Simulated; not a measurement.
A run on GdP (CsCl type): DFT, PBE, norm-conserving pseudopotentials, the program's default files, scalar-relativistic.

Command: `dft run input.yaml --threads 1 --pin off --max-ram 3072MiB --backend cpu --events-out ev --progress --plain --runs-dir out`

```yaml
crystal:
  lattice:
    - [2.9521193812, 0.0, 0.0]
    - [0.0, 2.9521193812, 0.0]
    - [0.0, 0.0, 2.9521193812]
  atoms:
    - { symbol: Gd, position: [0.0, 0.0, 0.0], spin: 7.0 }
    - { symbol: P, position: [0.5, 0.5, 0.5] }
magnetization:
  spin_polarized: true
kpoints:
  mp_grid: { grid: [11, 11, 11] }
scf:
  occupations: { method: fermi_dirac, width: 0.05 }
hamiltonian:
  xc: pbe
  pseudopotentials: { kind: nc }
output:
  forces: true
  stress: true
  eigenvalues: true
```

**Question.** How does the run end?

**Answer.** It is refused before any iteration. The log ends:
```
Error: no pseudopotential record for Gd at <dir> Nothing was run.
  By this build's list the table `kind: nc`, `accuracy: standard` of `hamiltonian.pseudopotentials` has no Gd in this build's library.
Fix: take Gd from another table that serves this run, or name a record of your own for Gd alone.
  `kind`, and `accuracy` or `source` (`level` with this project's own files alone, `core` of norm-conserving files with no table named), under `hamiltonian.pseudopotentials` apply to every element of the deck. For PBE this build's library has files of Gd, which may not all serve this run, under
    kind: nc       accuracy: lanthanide_3plus (`lanthanide_3plus` for 3+ ions alone)
    kind: paw      source: dft, or accuracy: standard or stringent (the limits of `source: dft`: that key's Limitations)
  To change Gd alone, name a record of the deck's `kind` under `hamiltonian.pseudopotentials.paw`, as `Gd: <path>` (`python -m dft.pseudopotential add <file.upf> <file.paw>` makes one from a UPF file).
  `python` is the interpreter of the environment that holds the engine's wheel, or a checkout's `.venv/bin/python`.
```

The run behind this (2 atoms in its input) lasted 0.03 s of wall time on one thread of Intel Xeon 6975P-C (Granite Rapids), with a peak memory of 0.091 GiB. The host was shared, and the program was a development build.
